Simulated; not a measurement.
Relaxing sodium (fcc)

Computed with an electronic-structure code, DFT, LDA (PW92), plane waves (420 eV) with PAW, scalar-relativistic. The PAW files were generated under PBE, with cores re-solved for the functional.

k-point mesh 10×10×10, Fermi-Dirac smearing 0.1 eV, no spin polarisation. Cell and atoms relax.

Starting structure:

```yaml
crystal:
  lattice:
    - [0.0, 2.6615832179, 2.6615832179]
    - [2.6615832179, 0.0, 2.6615832179]
    - [2.6615832179, 2.6615832179, 0.0]
  atoms:
    - { symbol: Na, position: [0.0, 0.0, 0.0] }
hamiltonian:
  xc: lda
  pseudopotentials:
    kind: paw
    paw:
      Na: "pseudopotentials/Na.paw"
basis:
  ecutwfc: 420
  fft_grid_basis: typed
kpoints:
  mp_grid: { grid: [10, 10, 10], shift: [0, 0, 0] }
magnetization:
  spin_polarized: false
scf:
  occupations: { method: fermi_dirac, width: 0.1 }
relax:
  max_steps: 60
  f_tol: 0.01
  cell: {}
```

Task: The pressure at the start is -0.9 GPa. By how much does the volume change?

Result: From 37.71 to 33.49 Å³ per atom, -11.2 %. The final cell has a = 5.117 Å.

Task: How much energy does the relaxation gain?

Result: 12.9 meV per atom.

Cost: the run behind this took 3 s of wall time on 2 threads (processor not recorded). The program was a development build.
